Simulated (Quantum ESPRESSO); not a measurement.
# GaP (I-4m2) in Quantum ESPRESSO: further runs, part 2 of 2

Quantum ESPRESSO 7.5.

## (4) Relaxation of the atoms, PBEsol

This run uses another cell than the first one, of 20.12 Å³/atom, 1.010 times its volume.

pw.in reads:

```
&CONTROL
  calculation = 'relax'
  prefix = 'pwscf'
  outdir = './tmp'
  pseudo_dir = './pseudo'
  tprnfor = .true.
  tstress = .true.
  disk_io = 'low'
  nstep = 40
  forc_conv_thr = 0.0001
  etot_conv_thr = 1d-05
/
&SYSTEM
  ibrav = 0
  nat = 2
  ntyp = 2
  ecutwfc = 100
  nbnd = 15
  occupations = 'smearing'
  smearing = 'gaussian'
  degauss = 0.00073499
/
&ELECTRONS
  conv_thr = 4d-10
  electron_maxstep = 120
  mixing_beta = 0.5
/
&IONS
  ion_dynamics = 'bfgs'
/
ATOMIC_SPECIES
Ga    69.7230 Ga.upf
P     30.9738 P.upf
CELL_PARAMETERS angstrom
   0.0000000000    2.7062507500    2.7062507500
   2.7198500000   -0.0135992500    2.7198500000
   2.7198500000    2.7198500000   -0.0135992500
ATOMIC_POSITIONS crystal
Ga     0.0000000000    0.0000000000    0.0000000000
P      0.2500000000    0.2500000000    0.2500000000
K_POINTS automatic
8 8 8 0 0 0
```

Potentials or basis: PseudoDojo 0.4.1 SR PBEsol standard.

Started as:

```bash
$ OMP_NUM_THREADS=1 pw.x -in pw.in > pw.out
```

pw.out:

```text
This program is part of the open-source Quantum ESPRESSO suite
     for quantum simulation of materials; please cite
[... 9 lines left out ...]
     --------------------
     sticks:   dense  smooth     PW     G-vecs:    dense   smooth      PW
     Sum        1447    1447    433                36645    36645    5965

     Using Slab Decomposition

     bravais-lattice index     =            0
     lattice parameter (alat)  =       7.2324  a.u.
     unit-cell volume          =     271.5505 (a.u.)^3
     number of atoms/cell      =            2
     number of atomic types    =            2
     number of electrons       =        18.00
     number of Kohn-Sham states=           15
     kinetic-energy cutoff     =     100.0000  Ry
     charge density cutoff     =     400.0000  Ry
     scf convergence threshold =      4.0E-10
     mixing beta               =       0.5000
     number of iterations used =            8  plain     mixing
     energy convergence thresh.=      1.0E-05
     force convergence thresh. =      1.0E-04
     Exchange-correlation= PBESOL
                           (   1   4  10   8   0   0   0)
     nstep                     =           40

     celldm(1)=   7.232391  celldm(2)=   0.000000  celldm(3)=   0.000000
     celldm(4)=   0.000000  celldm(5)=   0.000000  celldm(6)=   0.000000

     crystal axes: (cart. coord. in units of alat)
               a(1) = (   0.000000   0.707107   0.707107 )
               a(2) = (   0.710660  -0.003553   0.710660 )
               a(3) = (   0.710660   0.710660  -0.003553 )

     reciprocal axes: (cart. coord. in units 2 pi/alat)
               b(1) = ( -0.703571  0.707107  0.707107 )
               b(2) = (  0.703571 -0.700071  0.700071 )
               b(3) = (  0.703571  0.700071 -0.700071 )
[... 1283 lines left out ...]

     new trust radius        =       0.0032958406 bohr
     new conv_thr            =            5.7E-12 Ry

ATOMIC_POSITIONS (crystal)
Ga               0.0006120952       -0.0006120952       -0.0006120952
P                0.2493879048        0.2506120952        0.2506120952

     NEW-OLD atomic charge density approx. for the potential

     Self-consistent Calculation

     iteration #  1     ecut=   100.00 Ry     beta= 0.50
     Davidson diagonalization with overlap
     c_bands:  1 eigenvalues not converged
     ethr =  1.00E-06,  avg # of iterations =  3.9

     Threshold (ethr) on eigenvalues was too large:
     Diagonalizing with lowered threshold

     Davidson diagonalization with overlap
     ethr =  1.85E-09,  avg # of iterations =  3.6
[... 545 lines left out ...]
     number of scf cycles    =   3
     number of bfgs steps    =   2

     energy             old  =    -166.6044532196 Ry
     energy             new  =    -166.6044603061 Ry

     CASE: energy            _new < energy            _old

     new trust radius        =       0.0009515625 bohr
     new conv_thr            =            4.0E-12 Ry

ATOMIC_POSITIONS (crystal)
Ga               0.0007046638       -0.0007046638       -0.0007046638
P                0.2492953362        0.2507046638        0.2507046638
[... 530 lines left out ...]
     atom    1 type  1   force =    -0.00000119   -0.00000000    0.00000000
     atom    2 type  2   force =     0.00000119    0.00000000   -0.00000000

     Total force =     0.000002     Total SCF correction =     0.000001
     SCF correction compared to forces is large: reduce conv_thr to get better values

     Computing stress (Cartesian axis) and pressure

          total   stress  (Ry/bohr**3)                   (kbar)     P=       -0.02
  -0.00000042   0.00000000  -0.00000000           -0.06        0.00       -0.00
  -0.00000000   0.00000001   0.00004545           -0.00        0.00        6.69
  -0.00000000   0.00004545   0.00000001           -0.00        6.69        0.00

     Energy error            =      3.8E-07 Ry
     Gradient error          =      1.2E-06 Ry/Bohr

     bfgs converged in   4 scf cycles and   3 bfgs steps
     (criteria: energy <  1.0E-05 Ry, force <  1.0E-04 Ry/Bohr)

     End of BFGS Geometry Optimization

     Final energy             =    -166.6044606819 Ry

Begin final coordinates

ATOMIC_POSITIONS (crystal)
Ga               0.0007046638       -0.0007046638       -0.0007046638
P                0.2492953362        0.2507046638        0.2507046638
End final coordinates

=------------------------------------------------------------------------------=
   JOB DONE.
=------------------------------------------------------------------------------=
```

It took 4.2 min on 1 thread of Intel Xeon Platinum 8375C at 2.90GHz (Ice Lake), shared host; peak memory 0.16 GiB.

Results:

* Free energy: -2266.7692 eV
* Energy gained by relaxing: 0.1 meV/atom
* Ionic steps: 4
* Pressure after relaxing: 0.0 GPa
* Band gap on the k mesh: 1.44 eV, indirect (least direct gap 1.74 eV)

Stress tensor (GPa, compression positive):
```
-0.01  0.00  0.00
 0.00  0.00  0.67
 0.00  0.67  0.00
```

The path:
| step | energy change (eV) | largest force (eV/Å) | pressure (GPa) |
| --- | --- | --- | --- |
| 1 | 0.0000 | 0.0770 | 0.01 |
| 2 | -0.0002 | 0.0452 | 0.00 |
| 3 | -0.0003 | 0.0101 | 0.00 |
| 4 | -0.0003 | 0.0000 | 0.00 |

Final structure:
```xyz
2
Lattice="0.0000 2.7063 2.7063 2.7199 -0.0136 2.7199 2.7199 2.7199 -0.0136" Properties=species:S:1:pos:R:3 pbc="T T T"
Ga   -0.0038    0.0000    0.0000
P     1.3638    1.3531    1.3531
```

Levels at points of the mesh, in eV from the valence-band top:
| k point | band 7 | band 8 | band 9 | band 10 | band 11 | band 12 |
| --- | --- | --- | --- | --- | --- | --- |
| (0.00, 0.00, 0.00) | -0.08 | -0.04 | 0.00 | 1.74 | 3.73 | 3.79 |
| (0.00, 0.00, -0.50) | -6.78 | -1.17 | -1.13 | 1.61 | 4.61 | 4.65 |
| (0.00, -0.50, -0.50) | -6.87 | -2.83 | -2.71 | 1.44 | 1.70 | 10.50 |
| (-0.50, 0.00, 0.00) | -6.76 | -1.22 | -1.18 | 1.51 | 4.56 | 4.60 |
| (-0.50, 0.00, -0.50) | -6.87 | -2.77 | -2.77 | 1.47 | 1.67 | 10.51 |
